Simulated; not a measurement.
A relaxed cell of Co3Si8Ni is given with its symmetry left out. The cell was found from a structure generator's guess, not taken from experiment.

All numbers below come from DFT PBE, scalar-relativistic, plane waves, PAW. Cutoff 420 eV, Γ-centred mesh, Gaussian smearing, no spin polarisation.

```
Co Si Ni
1.0
     5.37058    0.00000    0.00000
     0.00000    5.37058    0.00000
     0.00000    0.00000    5.37058
Co Si Ni
3 8 1
Direct
  0.50000 0.00000 0.50000
  0.50000 0.50000 0.00000
  0.00000 0.50000 0.50000
  0.74786 0.25214 0.74786
  0.25214 0.25214 0.25214
  0.74786 0.74786 0.25214
  0.25214 0.74786 0.74786
  0.25214 0.74786 0.25214
  0.74786 0.74786 0.74786
  0.25214 0.25214 0.74786
  0.74786 0.25214 0.25214
  0.00000 0.00000 0.00000
```

Energies over the elements count from the elements' standard structures at the same level, with no fitted energy shifts.

**Question.** Find its symmetry and describe it.

**Answer.** Pm-3m (No. 221). Conventional cell: a = 5.371 Å. Co is surrounded by 8 Si at 2.32 Å; Si has 3 Co at 2.32 Å, 1 Ni at 2.35 Å and 6 Si at 2.66–2.71 Å; Ni is surrounded by 8 Si at 2.35 Å.

**Question.** How far does it lie from the elements in energy?

**Answer.** −0.46 eV/atom. A negative formation energy is needed for stability but isn't enough: competing phases decide.

**Question.** Is it a metal?

**Answer.** Yes, bands cross the Fermi level on the 8×8×8 mesh.

The last run used an 8×8×8 mesh for its 12-atom cell and Gaussian smearing of 0.10 eV. Trial moments died out on the coarse mesh, so the last step has no spin; another magnetic start might hold. A structure relaxed within its symmetry needn't be a true minimum.

Wall-clock times with 12 atoms in the input, where recorded: PBE single point, 34 s; PBE cell relaxation (2 runs), 2.2 to 2.3 min each. They ran on one thread of AMD EPYC 7R43 (Zen 3). Launch command: `dft run input.yaml --threads 1 --pin off --max-ram 2560MiB --backend cpu --events-out ev --progress --plain --runs-dir out`. This isn't a like-for-like benchmark. The hosts were shared with other jobs. The program was a development build.
